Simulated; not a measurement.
The elements of this relaxed trial crystal are hidden behind letters.

```
lattice vectors (Å)
   3.1498    0.0000    0.0000
   0.0000    3.1498    0.0000
   0.0000    0.0000    3.8387
fractional positions
X 0.0000 0.0000 0.0000
Z 0.0000 0.0000 0.5000
Z 0.5000 0.5000 0.0000
```

Method: DFT PBE+D3(BJ), scalar-relativistic, plane waves, PAW. Settings of the last relaxation (3-atom cell): 420 eV, 14×14×12 k points, Gaussian smearing of 0.10 eV, no spin polarisation.

| Property | Result |
| --- | --- |
| Space group | P4/mmm (No. 123) |
| Conventional cell | a = 3.150 Å, c = 3.839 Å |
| Volume per atom | 12.69 Å³ |
| Density | 6.57 g/cm³ |
| Formation energy | −1.16 eV/atom |
| Gap on the 14×14×12 mesh of the 3-atom cell | 0 eV (a metal) |

Energies are uncorrected and count from the elements' standard states at the same level.

Task: X is a p-block element of period 5 and Z is a p-block element of period 2. Which elements are they?

Result: X = Sn, Z = O, so the formula is SnO2. Density times volume gives a mean mass of 6.57 × 12.69/1.6605 = 50.2 u per atom, and this set has 50.2 u. Sn has 2 O at 1.92 Å and 4 O at 2.23 Å; O on its first site is surrounded by 2 Sn at 1.92 Å; O on its second site has 4 Sn at 2.23 Å. Other sets within the hints have nearly the same mass, so mass alone doesn't settle it; this one was computed.

The zero gap may come from the functional, which often closes small gaps. A structure relaxed within its symmetry needn't be a true minimum. Another cell of SnO2 relaxed alike, in Pmc2_1, lies 152 meV/atom lower, so this cell isn't the stable form at this level.

Wall times, where recorded: PBE+D3(BJ) single point (3 atoms), 2.1 s; PBE+D3(BJ) cell relaxation (4 runs, 3 to 6 atoms), 4.5 s to 2.3 min each. They ran on one thread of Arm Neoverse V1. Launch command: `dft run input.yaml --threads 1 --pin off --max-ram 2560MiB --backend cpu --events-out ev --progress --plain --runs-dir out`. Each time covers all that its run computed. The hosts were shared with other jobs. The program was a development build.
